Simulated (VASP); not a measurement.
VASP 6.6.1 run: AlAs

INCAR

```
NSW = 0
LCHARG = .FALSE.
PREC = Accurate
ISIF = 2
NELM = 120
EDIFF = 1E-7
LWAVE = .FALSE.
ENCUT = 520
LASPH = .TRUE.
LREAL = .FALSE.
ADDGRID = .TRUE.
SIGMA = 0.02
NBANDS = 11
IBRION = -1
ISMEAR = -1
GGA = PE
```

KPOINTS

```
KPOINTS created by Atomic Simulation Environment
0
Gamma
8 8 8
0 0 0
```

POSCAR

```
Al As
 1.0000000000000000
     0.0000000000000000    2.8389246376999999    2.8105353913000002
     2.8389246376999999    0.0000000000000000    2.8105353913000002
     2.8389246376999999    2.8389246376999999    0.0000000000000000
 Al  As
   1   1
Cartesian
  0.0000000000000000  0.0000000000000000  0.0000000000000000
  1.4194623188499997  1.4194623188499997  1.4052676956500001
```

The recommended PBE PAW datasets give the neutral cell 8 valence electrons.

Command

```
mpirun -np 1 vasp_std
```

How does this run end, and what does it give?

It converged. Results: gap between bands v and c on the k mesh 1.37 eV; least direct gap on the k mesh 2.04 eV; pressure 2.8 GPa. Band v is the last that the valence electrons fill when counted band by band, and c is the next.

OSZICAR

```
N       E                     dE             d eps       ncg     rms          rms(c)
DAV:   1     0.143130152539E+02    0.14313E+02   -0.29322E+03  1298   0.541E+02
DAV:   2    -0.850695781239E+01   -0.22820E+02   -0.21984E+02  1680   0.886E+01
DAV:   3    -0.958654783249E+01   -0.10796E+01   -0.10770E+01  1651   0.187E+01
DAV:   4    -0.959510982892E+01   -0.85620E-02   -0.85613E-02  1527   0.196E+00
DAV:   5    -0.959526007304E+01   -0.15024E-03   -0.15024E-03  1619   0.260E-01    0.323E+00
DAV:   6    -0.940488553619E+01    0.19037E+00   -0.33312E-01  1433   0.209E+00    0.187E+00
DAV:   7    -0.937125441465E+01    0.33631E-01   -0.16862E-01  1484   0.161E+00    0.681E-01
DAV:   8    -0.937183089477E+01   -0.57648E-03   -0.11183E-02  1430   0.496E-01    0.108E-01
DAV:   9    -0.937194531307E+01   -0.11442E-03   -0.40410E-04  1562   0.116E-01    0.605E-02
DAV:  10    -0.937207450914E+01   -0.12920E-03   -0.17214E-04  1448   0.704E-02    0.682E-03
DAV:  11    -0.937207818493E+01   -0.36758E-05   -0.19526E-05  1557   0.191E-02    0.589E-03
DAV:  12    -0.937207804424E+01    0.14069E-06   -0.19828E-06  1518   0.677E-03    0.163E-03
DAV:  13    -0.937207822878E+01   -0.18454E-06   -0.18931E-07  1550   0.227E-03    0.153E-03
DAV:  14    -0.937207822143E+01    0.73459E-08   -0.33043E-08   833   0.785E-04
   1 F= -.93720782E+01 E0= -.93720782E+01  d E =-.149654E-11
```

On sound settings PBE gives a gap of 1.37 eV on its mesh and a pressure of 2.8 GPa for the intended cell.

The VASP run behind this (2 atoms in its input) needed 32 s (wall time) on one MPI rank of Intel Xeon Platinum 8488C. The host was shared, so the time is rough.
